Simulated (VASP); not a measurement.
Here is a VASP 6.6.1 calculation.

INCAR

```
PREC = Accurate
ENCUT = 600
EDIFF = 1E-6
ISMEAR = 0
SIGMA = 0.03
LREAL = False
LASPH = True
NELM = 80
ALGO = Normal
ISIF = 3
LWAVE = False
LCHARG = False
GGA = PS
IBRION = 2
NSW = 90
EDIFFG = -0.01
KPAR = 4
```

The input KPOINTS:

```
Automatic mesh
0
Gamma
  8 8 4
```

Contents of POSCAR:

```
GaP
1.0
    2.4655000000     -2.3594500000      0.0000000000
    2.4655000000      2.3594500000      0.0000000000
   -2.0953109400      0.0000000000      9.3203798800
Ga P
4 4
Direct
    0.0443000000      0.0443000000      0.3663800000
    0.9557000000      0.9557000000      0.6336200000
    0.2504000000      0.2504000000      0.1189900000
    0.7496000000      0.7496000000      0.8810100000
    0.5549000000      0.5549000000      0.3935000000
    0.4451000000      0.4451000000      0.6065000000
    0.7510000000      0.7510000000      0.1347000000
    0.2490000000      0.2490000000      0.8653000000
```

Potentials or basis: VASP PAW PBE potentials, release 64 (Ga_d, P).

The run is started by

```console
$ cat potpaw_PBE.64/Ga_d/POTCAR potpaw_PBE.64/P/POTCAR > POTCAR
$ mpirun -np 4 vasp_std > vasp.out
```

**Question.** Estimate the relaxed cell.

**Answer.** a = 3.554 Å, b = 3.554 Å, c = 11.100 Å, α = 99.15°, β = 99.15°, γ = 90.03°.

**Question.** What does it give for the relaxed volume?

**Answer.** 17.07 Å³/atom.

**Question.** Estimate the band gap on the k mesh.

**Answer.** None (metal or under the smearing width).

Final structure:
```xyz
8
Lattice="2.5118 -2.5133 -0.0479 2.5118 2.5133 -0.0479 -2.2893 0.0000 10.8613" Properties=species:S:1:pos:R:3 pbc="T T T"
Ga    3.8518    0.0000    3.7737
Ga   -1.1176    0.0000    6.9919
Ga    1.2469    0.0000    1.1365
Ga    1.4873    0.0000    9.6290
P     1.3505    0.0000    4.2808
P     1.3836    0.0000    6.4848
P     3.7604    0.0000    1.3483
P    -1.0262    0.0000    9.4172
```

Caveat: the volume moved by over 15 % at a fixed basis, so the end points are rough; the PAW data sets were made with another functional, which shifts forces and pressure a little.

Cost: the PBEsol cell relaxation behind this (8 atoms in its input) took 42 min on 4 MPI ranks of AMD EPYC 9R45 (Zen 5). The host was shared with other jobs.
